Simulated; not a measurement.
Relaxing lead (hcp)

Level of theory: DFT, RPBE, plane waves (420 eV) with PAW, scalar-relativistic. (PAW data from PBE, frozen cores regenerated.)

k-point mesh 10×10×6, Fermi-Dirac smearing 0.1 eV, no spin polarisation. Cell and atoms relax.

Starting structure:

```xyz
2
Lattice="3.5005 0.0000 0.0000 -1.7503 3.0315 0.0000 0.0000 0.0000 5.7164" Properties=species:S:1:pos:R:3 pbc="T T T"
Pb    0.0000    2.0210    1.4291
Pb    1.7503    1.0105    4.2873
```

Task: What cell does the relaxation end in?

Result: P6_3/mmc with a = 3.603 Å, c = 5.906 Å (c/a = 1.639); 33.19 Å³ per atom against 30.33 at the start (9.4 %).

Task: How much energy does the relaxation gain?

Result: 30.6 meV per atom.

Path of the relaxation (the plane waves are chosen anew near the end, which can shift the energy a little):

```
step  E − E(final) (meV/atom)  V (Å³/atom)  P (GPa)  max force (eV/Å)
   0                    30.59       30.331     3.74             0.000
   1                     0.37       33.231    -0.05             0.000
   2                     0.35       33.190    -0.01             0.000
   3                     0.00       33.190    -0.01             0.000
```

The RPBE relaxation behind this (2 atoms in its input) took 6.4 s on 2 threads of Intel Xeon Platinum 8259CL (Skylake/Cascade Lake). The host was shared, and the program was a development build.
